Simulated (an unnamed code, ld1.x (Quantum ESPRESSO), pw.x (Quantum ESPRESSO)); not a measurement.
**What a changed setting does to a pw.x run (bcc Ta)**

Potential: norm-conserving RRKJ (Kleinman–Bylander form), ld1.x (Quantum ESPRESSO) 7.5, LDA (PW92); core [Xe] 4f14, reference 5d3 6s2 6p0; waves: 6p (bound, empty): rc 2.85 bohr; 5d (bound): rc 2.44 bohr; 6s (bound): rc 2.65 bohr; local part: the s channel; core correction: none.

The reference run (k-mesh 14³, cutoffs 40/160 Ry, Fermi–Dirac 0.01 Ry, mixing_beta 0.4, conv_thr 1e-9, no spin) gives -0.36 GPa at 17.128 Å³/atom, where all-electron LAPW gives 1.38 GPa. This run, with its own iteration cap, changes electron_maxstep to 2, a wrong or extreme entry chosen on purpose.

```
&control
  calculation='scf', prefix='x', pseudo_dir='./', outdir='./tmp', tstress=.true., disk_io='none'
/
&system
  ibrav=0, nat=1, ntyp=1, ecutwfc=40, ecutrho=160, nbnd=9,
  occupations='smearing', smearing='fd', degauss=0.01
/
&electrons
  conv_thr=1e-09, mixing_beta=0.4, electron_maxstep=2
/
ATOMIC_SPECIES
Ta 1.0 Ta.UPF
CELL_PARAMETERS angstrom
  -1.62386113 1.62386113 1.62386113
  1.62386113 -1.62386113 1.62386113
  1.62386113 1.62386113 -1.62386113
ATOMIC_POSITIONS crystal
Ta 0.0000 0.0000 0.0000
K_POINTS automatic
14 14 14 0 0 0
```

```bash
pw.x < Ta.scf.in > Ta.scf.out
```

**Question.** How does the run end?

**Answer.** It does not reach self-consistency within its iteration cap.

```
Message from routine setup:
     using ibrav=0 with symmetry is DISCOURAGED, use correct ibrav instead
     lattice parameter (alat)  =       5.3151  a.u.
     unit-cell volume          =     115.5855 (a.u.)^3
     number of electrons       =         5.00
     number of Kohn-Sham states=            9
     kinetic-energy cutoff     =      40.0000  Ry
     charge density cutoff     =     160.0000  Ry
     scf convergence threshold =      1.0E-09
     Exchange-correlation= PW
     number of k points=   104  Fermi-Dirac smearing, width (Ry)=  0.0100
     iteration #  1     ecut=    40.00 Ry     beta= 0.40
     total energy              =     -10.24803582 Ry
     estimated scf accuracy    <       0.01318459 Ry
     iteration #  2     ecut=    40.00 Ry     beta= 0.40
     total energy              =     -10.24734217 Ry
     estimated scf accuracy    <       0.00328386 Ry
     convergence NOT achieved after   2 iterations: stopping
     Message from routine punch:
     Nothing written, as per user request (disk_io='none')
```

The run took about 2.6 s on one core of a shared host (Neoverse-V1, 64 threads, 503 GiB, load 17).
